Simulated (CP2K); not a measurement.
TiO:

```
Ti O
1.0
     3.00939    0.00000    0.00000
     0.00000    3.00939    0.00000
     0.00000    0.00000    3.68042
Ti O
1 1
Direct
  0.00000 0.00000 0.00000
  0.00000 0.00000 0.50000
```

The cell was built by a generator and needn't be a form met in nature.

Base run:

| Property | Result |
| --- | --- |
| Program | CP2K 2026.2 |
| Functional | PBEsol |
| Potentials or basis | POTENTIAL_UZH Ti GTH-PBE-q12, O GTH-PBE-q6; TZVP-MOLOPT-PBE-GTH basis |
| Density cutoff | 11565 eV |
| k mesh | 9 × 9 × 7 |
| Occupations | fermi-dirac, width 0.05 eV |
| Spin | no spin polarisation |

Its results: band gap on the k mesh none (metal or under the smearing width); pressure -2.7 GPa.

Question: After a change of settings the same cell gave: band gap on the k mesh none (metal or under the smearing width); pressure -0.1 GPa. Which change was it?
A. functional from PBEsol to TASK
B. functional from PBEsol to optB88-vdW
C. functional from PBEsol to LDA
D. functional from PBEsol to PBE

Answer: B.

Caveats: the potentials were made for another functional, which shifts forces and pressure; the basis of atomic orbitals isn't converged, which shifts pressures, moduli and gaps; semilocal functionals often make such compounds metallic where correlation or magnetic order opens a gap, which also shifts bond lengths.

Run times: 7 timed runs behind this (inputs of 2 atoms) took 25 to 64 s of wall time each (median 28 s), on one thread of AMD EPYC 9R45 (Zen 5). Launch command: `OMP_NUM_THREADS=1 cp2k.psmp -i tio_charges.inp -o tio_charges.out`. The hosts were shared with other jobs.
